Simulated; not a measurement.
# CdSnAs2: a single-point run

The task is a single-point run on CdSnAs2. The structure is shown as the input types it. The cell is built on a prototype (ordering on zincblende) and needn't be the phase found in nature.

Program: an electronic-structure code. Level of theory: density functional or hybrid calculation with the settings of its input, plane waves (as first typed). These are calculated values, not measurements.

### Step 1. The starting structure

Symmetry: R3m, No. 160, trigonal system. Conventional cell: a = 4.344 Å, b = 4.344 Å, c = 21.037 Å, α = 90.00°, β = 90.00°, γ = 120.00°. Cd (site symmetry 3m) has 4 As at 2.58 to 2.77 Å as nearest neighbours. Sn (site symmetry 3m) has 4 As at 2.56 to 2.73 Å as nearest neighbours. Around As (site symmetry 3m) lie 1 Sn at 2.56 Å and 3 Cd at 2.58 Å. As (site symmetry 3m) is surrounded by 3 Sn at 2.73 Å and 1 Cd at 2.77 Å.

Structure file:

```
Cd Sn As
1.0
     2.17220    1.25412    7.01249
    -2.17220    1.25412    7.01249
     0.00000   -2.50824    7.01249
Cd Sn As
1 1 2
Cartesian
  2.1722 1.2541 7.1961
  0.0000 0.0000 10.3660
  0.0000 0.0000 7.8100
  0.0000 0.0000 18.4559
```

### Step 2. The run

Input file input.yaml:

```yaml
crystal:
  lattice:
    - [2.1721968686, 1.2541184468, 7.0124900895]
    - [-2.1721968686, 1.2541184468, 7.0124900895]
    - [0.0, -2.5082368936, 7.0124900895]
  atoms:
    - { symbol: Cd, position: [1.0087300944, 0.0087300944, 0.0087300944] }
    - { symbol: Sn, position: [0.4927408475, 0.4927408475, 0.4927408475] }
    - { symbol: As, position: [0.3712437285, 0.3712437285, 0.3712437285] }
    - { symbol: As, position: [0.8772853297, 0.8772853297, 0.8772853297] }
kpoints:
  mp_grid: { grid: [6, 6, 6] }
hamiltonian:
  xc: pbesol
scf:
  occupations: { method: fermi_dirac, width: 0.02 }
  n_extra_bands: 5
  max_iter: 68
output:
  forces: true
  stress: true
  eigenvalues: true
basis:
  ecutwfc: 120
```

The run is started by

```console
> dft run input.yaml --threads 4 --pin off --max-ram 3686MiB --backend cpu --events-out ev --progress --plain --runs-dir out
```

What happens when this is run?

The run converged and reported no error, with warnings (cutoff below recommended). It gives a largest force of 5.2 eV/Å, which is large; a structure far from rest gives such values too, whatever the setting.

The suspect setting: basis.ecutwfc is 120. With so few plane waves the basis is incomplete by a wide margin. The potentials' recommended cutoff is 420 eV.

To check: delete basis.ecutwfc (the default then holds).

Run times: of two timed runs behind this (inputs of 4 atoms), the shorter needed 2.7 s of wall time and the longer 6.7 s, on 4 threads of Arm Neoverse N1. Of these: PBEsol single point, 6.7 s. The hosts were shared, so the times are rough. The program was a development build.
